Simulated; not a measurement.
# HfN/SiC/Mo: conductance against the thickness of the layer, part 5 of 8

Aim: the conductance of HfN/SiC/Mo junctions as the barrier thickens. The lower electrode is HfN rock salt(001), the upper one Mo bcc(001); the barrier is SiC zinc blende(001) (C and C faces). In the first transport cell, after relaxation, the nearest pair of electrode and barrier is Hf–C at 2.28 Å, at a slant, at the lower face and Mo–C at 2.13 Å, at a slant, at the upper one. All share a net of side 3.097 Å, which strains the lower electrode by -3.3 %, the upper one by -1.7 % and the barrier by +0.0 %, against typed lattice constants near PBE's. The first steps treat the bulk electrodes alone.

PBE DFT, plane waves, PAW files (the session's first sound run).

So far, transmission at the Fermi level (a spin, zone mean): step 5 (the open system: T(E)) 0.00234. Also channels of the lower lead: step 5 1.31.

## (6) Conductance, atomic planes in the barrier 5, gap between the electrodes 7.89 Å

Level of this step: PBE DFT, plane waves, PAW files; ballistic transmission by layer matching between semi-infinite leads.

System of this step: HfN/SiC/Mo. The cell holds 40 atoms: 12 N, 12 Hf, 3 C, 2 Si and 11 Mo. Its edges and angles: a = 3.097 Å, b = 3.097 Å, c = 63.557 Å, α = 90.0°, β = 90.0°, γ = 90.0°. Regions: left electrode, 24 atoms (12 N and 12 Hf); barrier, 5 atoms (3 C and 2 Si); right electrode, 11 atoms (11 Mo). Vacuum lies along c.

The conductance needs T(E) within ten thermal energies of the Fermi level, on steps under 1.5 kT, and a finer mesh (26×26), since the current can rest on few wavevectors.

input.yaml

```yaml
crystal:
  lattice:
    - [3.097, 0.0, 0.0]
    - [0.0, 3.097, 0.0]
    - [0.0, 0.0, 63.5571868071]
  atoms:
    - { symbol: "N", position: [0.65463034, 0.65491422, 0.1101370333] }
    - { symbol: Hf, position: [0.15463034, 0.15491422, 0.1101370333] }
    - { symbol: "N", position: [0.15463034, 0.15491422, 0.1464125048] }
    - { symbol: Hf, position: [0.65463034, 0.65491422, 0.1464125048] }
    - { symbol: "N", position: [0.65463034, 0.65491422, 0.1826879763] }
    - { symbol: Hf, position: [0.15463034, 0.15491422, 0.1826879763] }
    - { symbol: "N", position: [0.15463034, 0.15491422, 0.2189634479] }
    - { symbol: Hf, position: [0.65463034, 0.65491422, 0.2189634479] }
    - { symbol: "N", position: [0.65463034, 0.65491422, 0.2552389194] }
    - { symbol: Hf, position: [0.15463034, 0.15491422, 0.2552389194] }
    - { symbol: "N", position: [0.15463034, 0.15491422, 0.2915143909] }
    - { symbol: Hf, position: [0.65463034, 0.65491422, 0.2915143909] }
    - { symbol: "N", position: [0.65463034, 0.65491422, 0.3277898624] }
    - { symbol: Hf, position: [0.15463034, 0.15491422, 0.3277898624] }
    - { symbol: "N", position: [0.15463034, 0.15491422, 0.3640653339] }
    - { symbol: Hf, position: [0.65463034, 0.65491422, 0.3640653339] }
    - { symbol: "N", position: [0.65463034, 0.65491422, 0.4003408055] }
    - { symbol: Hf, position: [0.15463034, 0.15491422, 0.4003408055] }
    - { symbol: "N", position: [0.15463034, 0.15491422, 0.436616277] }
    - { symbol: Hf, position: [0.65463034, 0.65491422, 0.436616277] }
    - { symbol: "N", position: [0.65463034, 0.65491422, 0.4728917485] }
    - { symbol: Hf, position: [0.15463034, 0.15491422, 0.4728917485] }
    - { symbol: "N", position: [0.15469492, 0.15483538, 0.5071538368] }
    - { symbol: Hf, position: [0.65460112, 0.65483383, 0.5181680389] }
    - { symbol: C, position: [0.15486142, 0.65479462, 0.5445684235] }
    - { symbol: Si, position: [0.15482551, 0.15477643, 0.5609990731] }
    - { symbol: C, position: [0.65483253, 0.15475828, 0.5788664887] }
    - { symbol: Si, position: [0.65486502, 0.65472485, 0.5956379542] }
    - { symbol: C, position: [0.1548637, 0.65468106, 0.6138162042] }
    - { symbol: Mo, position: [0.65491756, 0.65453689, 0.6367421997] }
    - { symbol: Mo, position: [0.15483528, 0.15450365, 0.6628536442] }
    - { symbol: Mo, position: [0.65483528, 0.65450365, 0.6880769022] }
    - { symbol: Mo, position: [0.15483528, 0.15450365, 0.7133001603] }
    - { symbol: Mo, position: [0.65483528, 0.65450365, 0.7385234183] }
    - { symbol: Mo, position: [0.15483528, 0.15450365, 0.7637466764] }
    - { symbol: Mo, position: [0.65483528, 0.65450365, 0.7889699345] }
    - { symbol: Mo, position: [0.15483528, 0.15450365, 0.8141931925] }
    - { symbol: Mo, position: [0.65483528, 0.65450365, 0.8394164506] }
    - { symbol: Mo, position: [0.15483528, 0.15450365, 0.8646397086] }
    - { symbol: Mo, position: [0.65483528, 0.65450365, 0.8898629667] }
kpoints:
  mp_grid: { grid: [10, 10, 1] }
scf:
  occupations: { method: fermi_dirac, width: 0.1 }
  max_iter: 150
hamiltonian:
  xc: pbe
output:
  transmission:
    kmesh: [26, 26]
    e_range: [-0.26, 0.27]
    de: 0.0375
    leads: [[10, 12], [34, 35]]
```

On the command line:

```
dft run input.yaml --threads 4 --pin off --max-ram 12288MiB --backend cpu --events-out ev --progress --plain --runs-dir out
```

Numbers of over 12 decimals in the logs are rounded to 6 here.

Output:

```text
[...]
Crystal: 40 atoms, lattice volume = 609.603 Å³
Basis set: ecut = 420 eV, 12021 PW (Γ)
Bands: 328, of which v1, the nominal top of the filled ones, is band 273 counted from 1 (272 counted from 0)
Symmetry: 1 space group operations
[...]
k-points: 52 of 100 (time reversal used)
[...]
SCF iter   1: F=—  HF=-249839.018818 eV  |F-HF|=—  |Δ(HF+E_count)|=         —  Δρ=1.27e-2  dr2=1.23e2  ethr=1.77e-3  ⟨swp⟩=7.0  Hψ=65535  notcnv=0  defer=319
[...]
SCF iter  12: F=-249838.216646 eV  HF=-249838.216646 eV  |F-HF|=5.06e-8  |Δ(HF+E_count)|=   3.08e-8  Δρ=9.97e-7  dr2=5.63e-8  ethr=1.83e-11  ⟨swp⟩=12.4  Hψ=57367  notcnv=0
SCF 1 converged in 12 iterations: F = -249838.216646 eV  dr2 = 5.63e-8
[...]
transmission: 1734 of 17340 steps passed
transmission: 3468 of 17340 steps passed
[...]
transmission: 17340 of 17340 steps passed
SCF converged after 12 iterations
Free energy (F): -249838.216646 eV
[...]
Internal energy: -249837.680392 eV  (E = F + TS)
E sigma→0 (E₀):  -249837.948519 eV
Entropy (-TS):   -0.536254 eV (-13.406 meV/atom)
Fermi energy:    16.833300 eV
[...]
--- Band table (eV; the first three rows and the last of 52) ---
  k-point 0: bands = [... 269 lower, 15.8102, 15.8832, 15.9366, 16.0187, 16.0636, 16.2546, 16.3022, 16.3973, ... 51 higher]
  k-point 1: bands = [... 269 lower, 16.0576, 16.0987, 16.1476, 16.2796, 16.3300, 16.3345, 16.4707, 16.5258, ... 51 higher]
  k-point 2: bands = [... 269 lower, 16.1054, 16.3240, 16.6185, 16.6739, 16.7085, 16.7812, 16.9086, 16.9349, ... 51 higher]
  k-point 51: bands = [... 269 lower, 16.2694, 16.4510, 16.5592, 16.5655, 16.8104, 17.2074, 17.4899, 17.4954, ... 51 higher]
--- Transmission ---
  basis      : 89 plane waves across, 51 finite elements along
  points     : 340, standing for a mesh of 26 x 26
  filling    : by the input's occupations and mesh, since the crystals that have channels conduct as metals do. If one of these is a semiconductor, that mesh has misplaced its level
[...]
filled         : 32.6 meV over the level at which it is neutral
    channels       : 1.313609e0 a spin
    conductance    : 1.0530e15 S/m² at 300 K; may be off by some 0.0 % by where its bands' edges are placed, 4.3 % from the k-mesh, 0.6 % from the distance to neutral
    slowest decay  : 0.0298 /Å at (0.1538, 0.0385)
[...]
filled         : 23.3 meV under the level at which it is neutral
    channels       : 1.559172e0 a spin
[...]
slowest decay  : 0.0323 /Å at (0.5000, 0.1923)
  junction   : crystal 0 to crystal 1, 18.98 to 48.44 Å
    transmission   : 8.355249e-3 a spin
    conductance    : 7.1830e12 S/m² at 300 K (5.6447e12 on every other point, 7.4672e12 on every other energy)
    error estimate : 4.0 % from the energy spacing and 2.4 % from band edges of the leads and from resonances (wavevectors taken as independent; lower de), 54.7 % from the k-mesh, 31.8 % from the steps of its leads' Hamiltonians or their offsets (lay more layers), 5.1 % from the distance to neutral
    resistance     : 1.3835e-1 Ω µm² beyond half of each lead's own
```

The job ended after 13 min (4 threads of Intel Xeon Platinum 8375C at 2.90GHz (Ice Lake), shared host; peak memory 8.8 GiB; 48 min of CPU time).

Numbers from this step:

```
free energy                                         : -249838.2166 eV
Fermi energy                                        : 16.83 eV
transmission at the Fermi level (a spin, zone mean) : 0.008355
channels of the lower lead                          : 1.314
channels of the upper lead                          : 1.559
potential step in the lower lead                    : 4.3 meV
ballistic conductance of the lower lead             : 1.05e15 S/m²
potential step in the upper lead                    : 20.1 meV
ballistic conductance of the upper lead             : 1.27e15 S/m²
junction conductance                                : 7.18e12 S/m²
error estimates by source, in the log's order       : 4, 2.4, 54.7, 31.8, 5.1 %
resistance-area product beyond the leads            : 0.1384 Ω um²
```

One spin. The transmission, zone mean by energy, zero at the Fermi level:

| energy (eV) | transmission, zone mean |
| --- | --- |
| -0.260 | 0.0133 |
| -0.223 | 0.00965 |
| -0.185 | 0.0119 |
| -0.147 | 0.0101 |
| -0.110 | 0.00944 |
| -0.072 | 0.0111 |
| -0.035 | 0.00885 |
| 0.003 | 0.00836 |
| 0.040 | 0.00979 |
| 0.077 | 0.00787 |
| 0.115 | 0.00814 |
| 0.152 | 0.00969 |
| 0.190 | 0.0114 |
| 0.228 | 0.0161 |
| 0.265 | 0.0160 |

One spin. The open channels, zone mean by energy, zero at the Fermi level:

```
energy (eV)  lower lead  upper lead
     -0.260        1.21        1.53
     -0.223        1.20        1.57
     -0.185        1.24        1.61
     -0.147        1.26        1.61
     -0.110        1.28        1.63
     -0.072        1.31        1.58
     -0.035        1.28        1.52
      0.003        1.31        1.56
      0.040        1.32        1.59
      0.077        1.30        1.57
      0.115        1.36        1.68
      0.152        1.37        1.71
      0.190        1.40        1.77
      0.228        1.39        1.88
      0.265        1.37        1.97
```

Transmission over k1 and k2. At 0.0025 eV from the Fermi level; zeros and values more than six decades under the largest are shown at that floor.

log10 of the mean of each cell; the least values stand at a floor. Values, 12 rows by 16 columns:
```
-3.5 -2.7 -2.6 -4.0 -6.5 -3.5 -3.2 -6.5 -6.5 -3.9 -3.1 -4.3 -6.5 -3.2 -2.6 -2.9
-2.5 -1.9 -2.7 -6.5 -6.5 -6.5 -2.9 -2.9 -6.5 -2.7 -3.5 -6.5 -6.5 -6.5 -2.2 -2.0
-6.5 -6.5 -6.5 -6.5 -6.5 -4.1 -2.4 -2.0 -2.6 -2.0 -3.4 -4.9 -6.5 -6.5 -6.5 -6.5
-3.0 -3.6 -6.5 -6.5 -4.1 -3.0 -2.2 -1.0 -1.3 -1.4 -2.6 -3.3 -4.8 -6.5 -4.4 -3.4
-3.3 -3.3 -3.4 -3.4 -3.4 -2.8 -1.3 -1.2 -0.9 -1.0 -1.7 -3.2 -3.4 -3.3 -3.5 -3.4
-6.5 -6.5 -4.1 -3.4 -3.0 -3.3 -1.6 -1.6 -1.0 -1.5 -1.9 -3.1 -3.0 -4.0 -4.7 -6.5
-6.5 -4.3 -3.4 -3.1 -2.9 -2.9 -1.4 -1.4 -0.9 -1.3 -1.7 -3.0 -2.9 -3.2 -3.8 -4.5
-2.8 -3.2 -4.6 -5.0 -3.8 -2.9 -1.5 -1.1 -1.0 -1.1 -2.2 -3.2 -4.2 -6.5 -3.7 -3.1
-6.5 -6.5 -6.5 -6.5 -4.9 -3.3 -2.4 -1.2 -1.4 -1.5 -2.9 -3.8 -6.5 -6.5 -6.5 -6.5
-2.8 -2.2 -6.5 -6.5 -6.5 -6.5 -2.6 -2.3 -3.7 -2.1 -4.2 -6.5 -6.5 -6.5 -2.7 -2.2
-2.8 -2.1 -2.4 -4.1 -6.5 -4.1 -3.0 -4.0 -6.5 -3.4 -3.1 -4.9 -6.5 -3.3 -2.2 -2.2
-3.7 -3.0 -3.1 -4.6 -6.5 -3.3 -3.6 -6.5 -6.5 -4.7 -3.2 -4.1 -6.5 -3.8 -3.0 -3.3
```
Columns: k1 (b1) from -0.5 to 0.462; rows upwards: k2 (b2) from -0.5 to 0.462.

G = 7.2e12 S/m² (1/G = 0.139 Ω µm²). The largest error estimate is 55 %, from the mesh across the current. In the worse lead the potential repeats within 20 meV, which the program lets pass, though it still puts 32 % of error on the junction's conductance through them. By hand, Landauer's formula with T at one energy: G = (e²/h) ΣT / A = 3.874e-5 S × 0.0167 / 9.591 Å² = 6.7e12 S/m², with T summed over both spins. The printed value averages T over the Fermi window and is 1.1 times this.

## (7) Conductance, atomic planes in the barrier 7, gap between the electrodes 10.08 Å

System of this step: HfN/SiC/Mo. The cell holds 42 atoms: 12 N, 12 Hf, 4 C, 3 Si and 11 Mo. Cell: a = 3.097 Å, b = 3.097 Å, c = 65.747 Å, α = 90.0°, β = 90.0°, γ = 90.0°. Regions: left electrode, 24 atoms (12 N and 12 Hf); barrier, 7 atoms (4 C and 3 Si); right electrode, 11 atoms (11 Mo). Vacuum lies along c.

Barrier layers are added or taken out in the middle, and the relaxed faces stay.

input.yaml

```yaml
crystal:
  lattice:
    - [3.097, 0.0, 0.0]
    - [0.0, 3.097, 0.0]
    - [0.0, 0.0, 65.7474740046]
  atoms:
    - { symbol: "N", position: [0.65463034, 0.65491422, 0.1064679686] }
    - { symbol: Hf, position: [0.15463034, 0.15491422, 0.1064679686] }
    - { symbol: "N", position: [0.15463034, 0.15491422, 0.1415349724] }
    - { symbol: Hf, position: [0.65463034, 0.65491422, 0.1415349724] }
    - { symbol: "N", position: [0.65463034, 0.65491422, 0.1766019762] }
    - { symbol: Hf, position: [0.15463034, 0.15491422, 0.1766019762] }
    - { symbol: "N", position: [0.15463034, 0.15491422, 0.21166898] }
    - { symbol: Hf, position: [0.65463034, 0.65491422, 0.21166898] }
    - { symbol: "N", position: [0.65463034, 0.65491422, 0.2467359838] }
    - { symbol: Hf, position: [0.15463034, 0.15491422, 0.2467359838] }
    - { symbol: "N", position: [0.15463034, 0.15491422, 0.2818029876] }
    - { symbol: Hf, position: [0.65463034, 0.65491422, 0.2818029876] }
    - { symbol: "N", position: [0.65463034, 0.65491422, 0.3168699914] }
    - { symbol: Hf, position: [0.15463034, 0.15491422, 0.3168699914] }
    - { symbol: "N", position: [0.15463034, 0.15491422, 0.3519369951] }
    - { symbol: Hf, position: [0.65463034, 0.65491422, 0.3519369951] }
    - { symbol: "N", position: [0.65463034, 0.65491422, 0.3870039989] }
    - { symbol: Hf, position: [0.15463034, 0.15491422, 0.3870039989] }
    - { symbol: "N", position: [0.15463034, 0.15491422, 0.4220710027] }
    - { symbol: Hf, position: [0.65463034, 0.65491422, 0.4220710027] }
    - { symbol: "N", position: [0.65463034, 0.65491422, 0.4571380065] }
    - { symbol: Hf, position: [0.15463034, 0.15491422, 0.4571380065] }
    - { symbol: "N", position: [0.15469492, 0.15483538, 0.4902587002] }
    - { symbol: Hf, position: [0.65460112, 0.65483383, 0.5009059792] }
    - { symbol: C, position: [0.15486142, 0.65479462, 0.5264268711] }
    - { symbol: Si, position: [0.15482551, 0.15477643, 0.5423101561] }
    - { symbol: C, position: [0.65483253, 0.15475828, 0.5595823432] }
    - { symbol: Si, position: [0.65484752, 0.65473723, 0.5757893128] }
    - { symbol: C, position: [0.15485619, 0.65472761, 0.5927755133] }
    - { symbol: Si, position: [0.15486502, 0.15472485, 0.6091087229] }
    - { symbol: C, position: [0.6548637, 0.15468106, 0.6266813893] }
    - { symbol: Mo, position: [0.15491756, 0.15453689, 0.6488436366] }
    - { symbol: Mo, position: [0.65483528, 0.65450365, 0.674085214] }
    - { symbol: Mo, position: [0.15483528, 0.15450365, 0.6984681937] }
    - { symbol: Mo, position: [0.65483528, 0.65450365, 0.7228511734] }
    - { symbol: Mo, position: [0.15483528, 0.15450365, 0.7472341531] }
    - { symbol: Mo, position: [0.65483528, 0.65450365, 0.7716171328] }
    - { symbol: Mo, position: [0.15483528, 0.15450365, 0.7960001125] }
    - { symbol: Mo, position: [0.65483528, 0.65450365, 0.8203830923] }
    - { symbol: Mo, position: [0.15483528, 0.15450365, 0.844766072] }
    - { symbol: Mo, position: [0.65483528, 0.65450365, 0.8691490517] }
    - { symbol: Mo, position: [0.15483528, 0.15450365, 0.8935320314] }
kpoints:
  mp_grid: { grid: [10, 10, 1] }
scf:
  occupations: { method: fermi_dirac, width: 0.1 }
  max_iter: 150
hamiltonian:
  xc: pbe
output:
  transmission:
    kmesh: [26, 26]
    e_range: [-0.26, 0.27]
    de: 0.0375
    leads: [[10, 12], [36, 37]]
```

Output:

```text
[...]
Crystal: 42 atoms, lattice volume = 630.611 Å³
Basis set: ecut = 420 eV, 12411 PW (Γ)
Bands: 333, of which v1, the nominal top of the filled ones, is band 277 counted from 1 (276 counted from 0)
Symmetry: 1 space group operations
[...]
k-points: 52 of 100 (time reversal used)
[...]
SCF iter   1: F=—  HF=-250726.214571 eV  |F-HF|=—  |Δ(HF+E_count)|=         —  Δρ=1.25e-2  dr2=1.42e2  ethr=1.77e-3  ⟨swp⟩=7.0  Hψ=68428  notcnv=0  defer=372
[...]
SCF iter  13: F=-250725.335010 eV  HF=-250725.335010 eV  |F-HF|=3.77e-8  |Δ(HF+E_count)|=   7.45e-9  Δρ=6.69e-7  dr2=4.13e-8  ethr=1.81e-11  ⟨swp⟩=12.6  Hψ=54818  notcnv=0
SCF 1 converged in 13 iterations: F = -250725.335010 eV  dr2 = 4.13e-8
[...]
transmission: 1700 of 17000 steps passed
transmission: 3400 of 17000 steps passed
[...]
transmission: 17000 of 17000 steps passed
SCF converged after 13 iterations
Free energy (F): -250725.335010 eV
[...]
Internal energy: -250724.797504 eV  (E = F + TS)
E sigma→0 (E₀):  -250725.066257 eV
Entropy (-TS):   -0.537506 eV (-12.798 meV/atom)
Fermi energy:    16.600997 eV
[...]
--- Band table (eV; the first three rows and the last of 52) ---
  k-point 0: bands = [... 273 lower, 15.6267, 15.6523, 15.7076, 15.8067, 15.8298, 16.0744, 16.1454, 16.1554, ... 52 higher]
  k-point 1: bands = [... 273 lower, 15.8317, 15.8643, 15.9152, 16.0483, 16.0996, 16.1065, 16.2422, 16.2941, ... 52 higher]
  k-point 2: bands = [... 273 lower, 15.8761, 16.0924, 16.3871, 16.4394, 16.4762, 16.5791, 16.6808, 16.6976, ... 52 higher]
  k-point 51: bands = [... 273 lower, 16.0272, 16.1593, 16.3277, 16.3341, 16.5788, 16.9583, 17.2584, 17.2640, ... 52 higher]
--- Transmission ---
  basis      : 89 plane waves across, 50 finite elements along
  points     : 340, standing for a mesh of 26 x 26
[...]
filled         : 32.9 meV over the level at which it is neutral
    channels       : 1.313609e0 a spin
[...]
slowest decay  : 0.0299 /Å at (-0.0385, 0.1538)
[...]
filled         : 23.4 meV under the level at which it is neutral
    channels       : 1.559172e0 a spin
[...]
slowest decay  : 0.0324 /Å at (0.5000, 0.1923)
  junction   : crystal 0 to crystal 1, 18.98 to 50.63 Å
    transmission   : 5.600148e-3 a spin
[...]
resistance     : 2.0915e-1 Ω µm² beyond half of each lead's own
```

The job ended after 15 min (4 threads; peak memory 9.2 GiB; 55 min of CPU time).

This step gave:

```yaml
free_energy: -250725.3350 eV
fermi_energy: 16.60 eV
transmission_at_the_fermi_level_a_spin_zone_mean: 0.005600
potential_step_in_the_lower_lead: 4.7 meV
potential_step_in_the_upper_lead: 19.8 meV
junction_conductance: 4.76e12 S/m²
error_estimates_by_source_in_the_log_s_order: 0.9, 0.9, 66.9, 45.7, 4.6 %
resistance_area_product_beyond_the_leads: 0.2092 Ω um²
```

One spin. The transmission, zone mean by energy, zero at the Fermi level:

```csv
energy (eV),"transmission, zone mean"
-0.260,0.00359
-0.223,0.00688
-0.185,0.0140
-0.147,0.00790
-0.110,0.00849
-0.072,0.00872
-0.035,0.00451
0.003,0.00560
0.040,0.00707
0.077,0.00366
0.115,0.00405
0.152,0.00469
0.190,0.00557
0.228,0.00534
0.265,0.00496
```

One spin. The open channels, zone mean by energy, zero at the Fermi level:

| energy (eV) | lower lead | upper lead |
| --- | --- | --- |
| -0.260 | 1.21 | 1.53 |
| -0.223 | 1.20 | 1.57 |
| -0.185 | 1.24 | 1.61 |
| -0.147 | 1.26 | 1.61 |
| -0.110 | 1.28 | 1.61 |
| -0.072 | 1.31 | 1.58 |
| -0.035 | 1.28 | 1.52 |
| 0.003 | 1.31 | 1.56 |
| 0.040 | 1.32 | 1.59 |
| 0.077 | 1.30 | 1.57 |
| 0.115 | 1.36 | 1.68 |
| 0.152 | 1.37 | 1.71 |
| 0.190 | 1.40 | 1.77 |
| 0.228 | 1.39 | 1.88 |
| 0.265 | 1.37 | 1.97 |

Transmission over k1 and k2. At 0.0025 eV from the Fermi level; zeros and values more than six decades under the largest are shown at that floor.

log10 of the mean of each cell; the least values stand at a floor. Values, 12 rows by 16 columns:
```
-4.2 -3.6 -3.7 -4.6 -6.5 -4.8 -3.3 -6.5 -6.5 -3.9 -3.4 -5.5 -6.5 -3.8 -3.7 -3.7
-3.2 -2.8 -4.2 -6.5 -6.5 -6.5 -3.9 -4.5 -6.5 -4.2 -4.1 -6.5 -6.5 -6.5 -3.3 -2.8
-6.5 -6.5 -6.5 -6.5 -6.5 -6.5 -1.7 -1.5 -4.0 -1.3 -4.0 -6.5 -6.5 -6.5 -6.5 -6.5
-4.2 -4.9 -6.5 -6.5 -4.9 -3.5 -1.6 -1.4 -3.3 -1.2 -3.0 -3.9 -5.9 -6.5 -5.7 -4.6
-4.5 -4.3 -4.1 -4.1 -3.7 -3.0 -1.7 -1.3 -0.9 -1.3 -2.3 -3.3 -3.9 -4.0 -4.4 -4.4
-6.5 -6.5 -4.8 -4.3 -3.9 -3.8 -2.1 -2.0 -1.7 -1.9 -2.5 -3.9 -3.9 -4.7 -5.3 -6.5
-6.5 -5.1 -4.0 -3.9 -3.7 -3.2 -2.0 -1.8 -1.0 -1.8 -2.3 -3.4 -3.7 -3.9 -4.5 -5.3
-4.0 -4.2 -6.4 -4.8 -3.9 -3.1 -1.8 -1.4 -1.2 -1.4 -2.6 -3.4 -4.2 -6.5 -4.7 -4.2
-6.5 -6.5 -6.5 -6.5 -6.4 -4.3 -1.4 -1.2 -3.4 -1.0 -3.5 -5.0 -6.5 -6.5 -6.5 -6.5
-3.4 -3.1 -6.5 -6.5 -6.5 -6.5 -3.2 -3.0 -4.4 -2.8 -4.6 -6.5 -6.5 -6.5 -3.7 -3.0
-3.5 -3.1 -3.8 -5.1 -6.5 -5.7 -3.3 -5.6 -6.5 -3.9 -3.4 -6.4 -6.5 -4.3 -3.5 -3.1
-4.2 -3.7 -3.9 -4.8 -6.5 -4.1 -4.0 -6.5 -6.5 -4.7 -3.8 -4.8 -6.5 -4.0 -3.9 -3.8
```
Columns: k1 (b1) from -0.5 to 0.462; rows upwards: k2 (b2) from -0.5 to 0.462.

G = 4.8e12 S/m² (1/G = 0.210 Ω µm²), 0.66 times the step before of this kind, a change inside the error estimates. The largest error estimate is 67 %, from the mesh across the current. In the worse lead the potential repeats within 20 meV, which the program lets pass, though it still puts 46 % of error on the junction's conductance through them.

(Part 5 of 8 ends here.)

[Logs are printed without paths, hosts, clocks, repeated set-up lines and the standing remarks that a program may print on its own settings, such as how far it seeks lower states.]

[Hosts, paths, dates, database ids (printed as entryN), source tags and the programs' standing remarks are cut or masked in the printed files.]
